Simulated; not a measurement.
# LiMg: a single-point run

The task is a single-point run on LiMg. The structure is shown as the input types it.

Program: an electronic-structure code. Level of theory: DFT, LDA, norm-conserving pseudopotentials, the program's default files, scalar-relativistic (as first typed). These are calculated values, not measurements.

## 1. The system as given

The structure is trigonal, space group R-3m (No. 166). Conventional cell: a = 3.050 Å, b = 3.050 Å, c = 14.752 Å, α = 90.00°, β = 90.00°, γ = 120.00°. Li (site symmetry -3m) is surrounded by 6 Mg at 3.02 Å and 6 Li at 3.05 Å. Around Mg (site symmetry -3m) lie 6 Li at 3.02 Å and 6 Mg at 3.05 Å.

Structure file:

```
CELL_PARAMETERS angstrom
1.52481 0.88035 4.91741
-1.52481 0.88035 4.91741
0.00000 -1.76070 4.91741
ATOMIC_POSITIONS crystal
Li 0.00000 0.00000 0.00000
Mg 0.50000 0.50000 0.50000
```

## 2. The run

input.yaml

```yaml
crystal:
  lattice:
    - [1.5248111501, 0.880350128, 4.9174101038]
    - [-1.5248111501, 0.880350128, 4.9174101038]
    - [0.0, -1.760700256, 4.9174101038]
  atoms:
    - { symbol: Li, position: [0.0, 0.0, 0.0] }
    - { symbol: Mg, position: [0.5, 0.5, 0.5] }
kpoints:
  mp_grid: { grid: [16, 16, 16] }
scf:
  occupations: { method: fermi_dirac, width: 0.05 }
hamiltonian:
  xc: lda
  pseudopotentials: { kind: nc }
output:
  forces: true
  stress: true
  eigenvalues: true
  efg: { contact_densities: true }
```

The run is started by

```console
$ dft run input.yaml --threads 1 --pin off --max-ram 2048MiB --backend cpu --events-out ev --progress --plain --runs-dir out
```

**Question.** How will this run end, and is anything wrong with its input?

Nothing was computed: the input was turned down at the start. The line that matters: «output.efg without hamiltonian.pseudopotentials.kind: paw|paw_fr|all_electron or hamiltonian.pseudopotentials.kind: all_electron — the all-electron EFG reconstruction needs the PAW one-centre densities; drop the efg request ...»

Look at the input: hamiltonian.pseudopotentials.kind is nc. The program refuses this combination of settings.

The cure: set hamiltonian.pseudopotentials.kind to paw.
